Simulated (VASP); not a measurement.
# CaO in VASP: relaxation of the atoms with PBE

Aim: the relaxation of the atoms of CaO with PBE.

Program: VASP 6.6.1. These are calculated values, not measurements. Logs are shortened: lines on timing, memory, paths and dates and some standing lists are left out, and cuts for length are marked.

### Step 1. The structure

The cell holds a slab with vacuum, 10 atoms: a = 3.421 Å, b = 4.838 Å, c = 20.842 Å, α = 90.00°, β = 90.00°, γ = 90.00°.

The cell was built by a generator and needn't be a form met in nature.

### Step 2. Relaxation of the atoms, PBE

The input, INCAR:

```
PREC = Accurate ; ENCUT = 520
EDIFF = 1E-6 ; ISMEAR = 0
SIGMA = 0.03 ; LREAL = F
LASPH = T ; NELM = 120
ALGO = Normal ; ISIF = 2
LWAVE = F ; LCHARG = F
LDIPOL = T ; IDIPOL = 3
DIPOL = 0.5 0.5 0.500 ; GGA = PE
IBRION = 2 ; NSW = 90
EDIFFG = -0.01 ; KPAR = 4
```

The input, KPOINTS:

```
Automatic mesh
0
Gamma
  8 5 1
```

The input, POSCAR:

```
CaO
1.0
    3.4209260200      0.0000000000      0.0000000000
    0.0000000000      4.8379200000      0.0000000000
    0.0000000000      0.0000000000     20.8418107500
Ca O
5 5
Direct
    0.0000000000      0.0000000000      0.3358633300
    0.5000000000      0.5000000000      0.4179328800
    0.0000000000      0.0000000000      0.5000024300
    0.5000000000      0.5000000000      0.5820719800
    0.0000000000      0.0000000000      0.6641366700
    0.0000000000      0.5000000000      0.3358633300
    0.5000000000      0.0000000000      0.4179328800
    0.0000000000      0.5000000000      0.5000024300
    0.5000000000      0.0000000000      0.5820719800
    0.0000000000      0.5000000000      0.6641366700
```

Potentials or basis: VASP PAW PBE potentials, release 64 (Ca_sv, O).

Run with:

```sh
$ cat potpaw_PBE.64/Ca_sv/POTCAR potpaw_PBE.64/O/POTCAR > POTCAR
$ mpirun -np 4 vasp_std > vasp.out
```

OUTCAR:

```text
PREC = Accurate
   ENCUT = 520
   EDIFF = 1E-6
   ISMEAR = 0
   LREAL = F
   LASPH = T
   NELM = 120
   ISIF = 2
   GGA = PE
   IBRION = 2
   NSW = 90
   EDIFFG = -0.01

 ion  position               nearest neighbor table
   1  0.000  0.000  0.336-   6 2.42   6 2.42   7 2.42   7 2.42
   2  0.500  0.500  0.418-   7 2.42   7 2.42   8 2.42   6 2.42   6 2.42   8 2.42
   3  0.000  0.000  0.500-   8 2.42   8 2.42   9 2.42   7 2.42   7 2.42   9 2.42
   4  0.500  0.500  0.582-  10 2.42  10 2.42   9 2.42   9 2.42   8 2.42   8 2.42
   5  0.000  0.000  0.664-   9 2.42   9 2.42  10 2.42  10 2.42
   6  0.000  0.500  0.336-   1 2.42   1 2.42   2 2.42   2 2.42
   7  0.500  0.000  0.418-   2 2.42   2 2.42   3 2.42   1 2.42   1 2.42   3 2.42
   8  0.000  0.500  0.500-   3 2.42   3 2.42   4 2.42   2 2.42   2 2.42   4 2.42
   9  0.500  0.000  0.582-   5 2.42   5 2.42   4 2.42   4 2.42   3 2.42   3 2.42
  10  0.000  0.500  0.664-   4 2.42   4 2.42   5 2.42   5 2.42

  LATTYP: Found a simple orthorhombic cell.
 ALAT       =     3.4209260200
 B/A-ratio  =     1.4142135702
 C/A-ratio  =     6.0924470825

  Lattice vectors:

 A1 = (   3.4209260200,   0.0000000000,   0.0000000000)
 A2 = (   0.0000000000,   4.8379200000,   0.0000000000)
 A3 = (   0.0000000000,   0.0000000000,  20.8418107500)

Analysis of symmetry for initial positions (statically):
=====================================================================
 Subroutine PRICEL returns:
 Original cell was already a primitive cell.

 Routine SETGRP: Setting up the symmetry group for a
 simple orthorhombic supercell.

 Subroutine GETGRP returns: Found  8 space group operations
 (whereof  8 operations were pure point group operations)
 out of a pool of  8 trial point group operations.

The static configuration has the point symmetry D_2h.

Analysis of symmetry for dynamics (positions and initial velocities):
=====================================================================
 Subroutine PRICEL returns:
 Original cell was already a primitive cell.

 Routine SETGRP: Setting up the symmetry group for a
 simple orthorhombic supercell.

 Subroutine GETGRP returns: Found  8 space group operations
 (whereof  8 operations were pure point group operations)
 out of a pool of  8 trial point group operations.

The dynamic configuration has the point symmetry D_2h.

 Subroutine INISYM returns: Found  8 space group operations
 (whereof  8 operations are pure point group operations),
[... 131 lines left out ...]
   LEPSILON=     F    determine dielectric tensor
   LRPA    =     F    only Hartree local field effects (RPA)
 conjugate gradient relaxation of ions
 non-spin polarized calculation
 Gauss-broadening in eV      SIGMA  =   0.03
  energy-cutoff  :      520.00
  volume of cell :      344.94
 maximum number of plane-waves:      9332
 NGX is ok and might be reduce to    28
   NGX = 13   NGY = 17   NGZ = 77

--------------------------------------- Ionic step        1  -------------------------------------------

 number of electron      79.9999968 magnetization

 Free energy of the ion-electron system (eV)
  ---------------------------------------------------
  ext. energy  EPLUGINS =         0.00000000
  ---------------------------------------------------
  free energy    TOTEN  =       -60.63869379 eV

  energy without entropy =      -60.63869379  energy(sigma->0) =      -60.63869379

------------------------ aborting loop because EDIFF is reached ----------------------------------------

  FORCE on cell =-STRESS in cart. coord.  units (eV):
  Direction    XX          YY          ZZ          XY          YZ          ZX
  --------------------------------------------------------------------------------------
  -------------------------------------------------------------------------------------
  Total        2.5705943    -10.9288114     -4.2451910     -0.0000000      0.0000000      0.0000000
  in kB       11.9400545    -50.7628155    -19.7183243     -0.0000000      0.0000000      0.0000000
  external PRESSURE =     -19.5136951 kB  Pullay stress =       0.0000000 kB
[... 113 lines left out ...]
  FREE ENERGIE OF THE ION-ELECTRON SYSTEM (eV)
  ---------------------------------------------------
  free  energy   TOTEN  =       -60.9138351090 eV

  energy  without entropy=      -60.9138351090  energy(sigma->0) =      -60.91383511

 vacuum level on the upper side and lower side of the slab       (xc-potential included)        -0.253        -0.232

[... ionic steps 4 to 10 ...]

--------------------------------------- Ionic step       11  -------------------------------------------

 number of electron      79.9999966 magnetization

------------------------ aborting loop because EDIFF is reached ----------------------------------------
[... 83 lines left out ...]
--------------------------------------- Ionic step       13  -------------------------------------------

 number of electron      79.9999966 magnetization

 dipolmoment           0.000000      0.000000     -0.001935 electrons x Angstroem

 Free energy of the ion-electron system (eV)
  ---------------------------------------------------
  ext. energy  EPLUGINS =         0.00000000
  ---------------------------------------------------
  free energy    TOTEN  =       -60.93074980 eV

  energy without entropy =      -60.93074980  energy(sigma->0) =      -60.93074980

 E-fermi :  -0.6325     XC(G=0):  -4.9591

 val. band max:       -0.8542885714   @ k =   0.0000   0.0000   0.0000
 cond. band min:       1.1270326376   @ k =   0.0000   0.0000   0.0000
 fundamental gap:      1.9813212090
 Fermi energy:        -0.6324846221

 k-point     1 :       0.0000    0.0000    0.0000
  band No.  band energies     occupation
      1     -40.3349      2.00000
      2     -40.3146      2.00000
      3     -39.7598      2.00000
      4     -38.5684      2.00000
      5     -38.5518      2.00000
      6     -21.7383      2.00000
[... 754 lines left out ...]
     47       4.3566      0.00000
     48       4.6185      0.00000

------------------------ aborting loop because EDIFF is reached ----------------------------------------

 vacuum level on the upper side and lower side of the slab       (xc-potential included)        -0.017         0.004

  FORCE on cell =-STRESS in cart. coord.  units (eV):
  Direction    XX          YY          ZZ          XY          YZ          ZX
  --------------------------------------------------------------------------------------
  -------------------------------------------------------------------------------------
  Total        4.7595130     -8.4204096     -0.1504762      0.0000000      0.0000000      0.0000000
  in kB       22.1072785    -39.1116364     -0.6989411      0.0000000      0.0000000      0.0000000
  external PRESSURE =      -5.9010997 kB  Pullay stress =       0.0000000 kB
[... 25 lines left out ...]
  FREE ENERGIE OF THE ION-ELECTRON SYSTEM (eV)
  ---------------------------------------------------
  free  energy   TOTEN  =       -60.9307497985 eV

  energy  without entropy=      -60.9307497985  energy(sigma->0) =      -60.93074980

 reached required accuracy - stopping structural energy minimisation

 vacuum level on the upper side and lower side of the slab         2.650         2.671
```

CONTCAR:

```text
CaO
   1.00000000000000
     3.4209260200000000    0.0000000000000000    0.0000000000000000
     0.0000000000000000    4.8379200000000004    0.0000000000000000
     0.0000000000000000    0.0000000000000000   20.8418107500000005
  Ca              O
     5     5
Direct
     0.0000000000000000    1.0000000000000000    0.3411095766987799
     0.5000000000000000    0.5000000000000000    0.4148945758588474
     0.0000000000000000    0.0000000000000000    0.5000024300000021
     0.5000000000000000    0.5000000000000000    0.5851102841411567
     0.0000000000000000    0.0000000000000000    0.6588904233012199
     0.0000000000000000    0.5000000000000000    0.3421129228770077
     0.5000000000000000    0.0000000000000000    0.4145944808421096
     0.0000000000000000    0.5000000000000000    0.5000024300000021
     0.5000000000000000    0.0000000000000000    0.5854103791578946
     0.0000000000000000    0.5000000000000000    0.6578870771229923

  0.00000000E+00  0.00000000E+00  0.00000000E+00
  0.00000000E+00  0.00000000E+00  0.00000000E+00
  0.00000000E+00  0.00000000E+00  0.00000000E+00
  0.00000000E+00  0.00000000E+00  0.00000000E+00
  0.00000000E+00  0.00000000E+00  0.00000000E+00
  0.00000000E+00  0.00000000E+00  0.00000000E+00
  0.00000000E+00  0.00000000E+00  0.00000000E+00
  0.00000000E+00  0.00000000E+00  0.00000000E+00
  0.00000000E+00  0.00000000E+00  0.00000000E+00
  0.00000000E+00  0.00000000E+00  0.00000000E+00
```

Run time: 6.6 min. Hardware: 4 MPI ranks of Intel Xeon 6975P-C (Granite Rapids), shared host; peak memory 0.54 GiB.

What came out:

| Item | Value |
| --- | --- |
| Free energy | -60.9307 eV |
| Energy gained by relaxing | 29.2 meV/atom |
| Ionic steps | 13 |
| Largest force after relaxing | 0.006 eV/Å |
| Band gap on the k mesh | 1.98 eV, direct |

Forces on the atoms (eV/Å):
```
Ca   0.000  0.000  0.006
Ca   0.000  0.000  0.000
Ca   0.000  0.000  0.000
Ca   0.000  0.000  0.000
Ca   0.000  0.000 -0.006
O    0.000  0.000 -0.003
O    0.000  0.000 -0.004
O    0.000  0.000  0.000
O    0.000  0.000  0.004
O    0.000  0.000  0.003
```

The path:
```tsv
step	energy change (eV)	largest force (eV/Å)	pressure (GPa)
1	0.0000	0.9162	-1.95
2	-0.1773	0.4835	-1.63
3	-0.2751	0.2666	-0.94
4	-0.2834	0.1410	-0.85
5	-0.2837	0.1536	-0.83
6	-0.2877	0.0795	-0.80
7	-0.2889	0.1030	-0.75
8	-0.2891	0.0774	-0.77
9	-0.2904	0.0598	-0.72
10	-0.2919	0.0221	-0.64
11	-0.2920	0.0220	-0.60
12	-0.2920	0.0176	-0.58
13	-0.2921	0.0057	-0.59
```

Final structure:
```yaml
crystal:
  lattice:
    - [3.42093, 0.00000, 0.00000]
    - [0.00000, 4.83792, 0.00000]
    - [0.00000, 0.00000, 20.84181]
  atoms:
    - { symbol: Ca, position: [0.00000, 0.00000, 0.34111] }
    - { symbol: Ca, position: [0.50000, 0.50000, 0.41489] }
    - { symbol: Ca, position: [0.00000, 0.00000, 0.50000] }
    - { symbol: Ca, position: [0.50000, 0.50000, 0.58511] }
    - { symbol: Ca, position: [0.00000, 0.00000, 0.65889] }
    - { symbol: O, position: [0.00000, 0.50000, 0.34211] }
    - { symbol: O, position: [0.50000, 0.00000, 0.41459] }
    - { symbol: O, position: [0.00000, 0.50000, 0.50000] }
    - { symbol: O, position: [0.50000, 0.00000, 0.58541] }
    - { symbol: O, position: [0.00000, 0.50000, 0.65789] }
```
